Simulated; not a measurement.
This TaSeS structure is the end of a relaxation. The cell was found from a structure generator's guess, not taken from experiment.

Level of theory: DFT PBE, scalar-relativistic, plane waves, PAW. Cutoff 420 eV, Γ-centred mesh, Gaussian smearing, no spin polarisation.

The sheet is periodic along a and b; c holds vacuum.

```
Ta Se S
1.0
     3.44016    0.00000    0.00000
    -1.72008    2.97926    0.00000
     0.00000    0.00000   29.78516
Ta Se S
1 1 1
Direct
  0.00000 0.00000 0.28203
  0.66667 0.33333 0.33893
  0.33333 0.66667 0.23215
```

Formation energies are uncorrected and refer to the elements' standard structures at the same level.

(1) What layer group does it have?

(2) What is its formation energy per atom?

(3) Is it a metal?

Answers

(1) p3m1 (No. 69). In-plane cell: a = 3.440 Å, b = 3.440 Å, γ = 120.0°, thickness 3.18 Å between the outermost nuclei. Ta at height 1.49 Å has 3 S at 2.48 Å and 3 Se at 2.61 Å; Se at height 3.18 Å has 3 Ta at 2.61 Å; S at height 0.00 Å has 3 Ta at 2.48 Å.

(2) −0.91 eV/atom. It lies below the elements, which doesn't yet make it stable against other compounds or structures.

(3) Yes, bands cross the Fermi level on the 18×18×1 mesh.

The last run used an 18×18×1 mesh for its 3-atom cell and Gaussian smearing of 0.10 eV. Spin–orbit coupling, which can matter for Ta, is left out. An odd number of electrons in the primitive cell allows no gap without spin; a larger cell or a magnetic state could open one. The reference forms of S and Se are held partly by dispersion forces, which this level lacks. Symmetry constrained the relaxation, so the result can be a saddle point.

Wall-clock times with 3 atoms in the input, where recorded: PBE single point (3 runs), 6.5 to 32 s each; PBE cell relaxation, 98 s. They ran on one thread of Intel Xeon Platinum 8259CL (Skylake/Cascade Lake). Launch command: `dft run input.yaml --threads 1 --pin off --max-ram 3072MiB --backend cpu --events-out ev --progress --plain --runs-dir out`. This isn't a like-for-like benchmark. The hosts were shared, and the program was a development build.
